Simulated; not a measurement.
Start of a relaxation of TaTi3Si8:

```cif
data_structure
_symmetry_space_group_name_H-M 'P 1'
_symmetry_Int_Tables_number 1
_cell_length_a 6.0800
_cell_length_b 6.0800
_cell_length_c 4.9026
_cell_angle_alpha 90.000
_cell_angle_beta 90.000
_cell_angle_gamma 91.988
_cell_volume 181.12
loop_
_atom_site_label
_atom_site_type_symbol
_atom_site_fract_x
_atom_site_fract_y
_atom_site_fract_z
_atom_site_occupancy
Ti1 Ti 0.00000 0.00000 0.50000 1
Ti2 Ti 0.00000 0.50000 0.75000 1
Ti3 Ti 0.50000 0.00000 0.25000 1
Ta1 Ta 0.50000 0.50000 0.00000 1
Si1 Si 0.33743 0.33743 0.50000 1
Si2 Si 0.83743 0.83743 0.00000 1
Si3 Si 0.66257 0.66257 0.50000 1
Si4 Si 0.16257 0.16257 0.00000 1
Si5 Si 0.83743 0.33743 0.25000 1
Si6 Si 0.33743 0.83743 0.75000 1
Si7 Si 0.16257 0.66257 0.25000 1
Si8 Si 0.66257 0.16257 0.75000 1
```

These are results of an electronic-structure code, DFT PBE, scalar-relativistic, plane waves, PAW, not measurements. Cutoff 420 eV, Gaussian smearing, Γ-centred meshes. Cell and atoms relax first on a coarse mesh and then on a finer one. In between, the cell is made exact in the group found at 0.06 Å. In metals the finer mesh still leaves noise of several meV/atom or more. The steps can't lower the symmetry of their start. No spin polarisation in the relaxation; trial moments died out in a coarse test.

A guess keeps its type if space group and coordination stay and the shape of the cell changes little (axis ratios within about 15 %, angles within 6°); the volume may change.

Q: Does it keep its structure type, or change into something else?

A: It keeps its type. The symmetry stays C222 (No. 21). The volume per atom shrinks by 5.4 %, from 15.1 to 14.3 Å³. The shortest distance goes from 2.59 Å (Si–Si) to 2.53 Å (Si–Si). Counting neighbours within 15 % of an atom's shortest distance, the start has Si 10, Ta 10, Ti 10 and the end Si 10, Ta 10, Ti 10.

The last run used a 6×6×8 mesh (in the run's order of axes) for its 12-atom cell and Gaussian smearing of 0.10 eV. These runs have no spin–orbit coupling, which can matter for Ta. A later test with randomly moved atoms came back to the same energy, though modes that don't fit the test's cell weren't probed.

Wall-clock times with 12 atoms in the input, where recorded: PBE single point (2 runs), 23 s to 1.8 min each; PBE cell relaxation (2 runs), 2.2 to 6.3 min each. They ran on 4 threads of Intel Xeon at 2.5 GHz (Skylake/Cascade Lake). Launch command: `dft run input.yaml --threads 4 --pin off --max-ram 8192MiB --backend cpu --events-out ev --progress --plain --runs-dir out`. Each time covers all that its run computed. The hosts were shared with other jobs. The program was a development build.
